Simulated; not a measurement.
System: GdCu5, a cell derived from the structure in space group 191 by a strain and random displacements, 12 atoms in the cell.

```xyz
12
Lattice="-0.1685 0.0005 8.0757 5.1001 -0.0195 -0.1044 -2.5670 4.3598 0.0525" Properties=species:S:1:pos:R:3 pbc="T T T"
Gd    3.8329    0.2680    6.4230
Cu    0.3446    2.5487    0.4187
Cu    1.4423    1.8199    6.4402
Cu    2.9415    2.4573    0.3312
Cu   -1.0863    3.1576    6.5056
Cu    1.5142    0.2606    0.4401
Gd    4.0944    0.2652    2.4235
Cu    0.1457    2.4808    4.4217
Cu    1.5950    1.7888    2.4650
Cu    2.6604    2.3824    4.3791
Cu   -1.0585    3.2083    2.4849
Cu    1.4131    0.2198    4.3710
```

Code and potentials: all-electron LAPW. Settings: k-mesh 1×3×3 Γ-centred; Fermi–Dirac smearing of 0.15 eV; starting moments Gd1 7, Gd7 7 μB; no spin–orbit coupling.

One run gave:

```
Pressure : -0.81 GPa
```

```csv
atom,Fx (eV/Å),Fy (eV/Å),Fz (eV/Å),moment (μB)
Gd1,1.042,0.225,0.001,7.04
Cu2,0.192,-0.362,0.255,0.02
Cu3,-0.438,-0.518,0.069,0.00
Cu4,-0.645,-0.295,0.199,0.02
Cu5,-0.563,0.139,-0.289,0.00
Cu6,0.295,0.691,-0.238,0.02
Gd7,-0.208,0.246,-0.237,7.04
Cu8,0.164,-0.293,0.260,0.02
Cu9,-0.547,-0.424,-1.028,0.00
Cu10,0.669,0.425,0.720,0.02
Cu11,0.038,-0.237,-0.335,0.00
Cu12,0.001,0.404,0.623,0.02
```
Site moments are counted near each atom and needn't add up to the net moment.

(1) Which level of theory was it?
A. PBE
B. r²SCAN

Answers

(1) B. All runs:

| level | pressure (GPa) | rms force (eV/Å) |
| --- | --- | --- |
| PBE | 3.47 | 0.816 |
| r²SCAN | -0.81 | 0.773 |

The k-mesh is coarse, so these values belong to this mesh and can lie far from the converged ones. With an open f shell the self-consistent state may not be the lowest one.
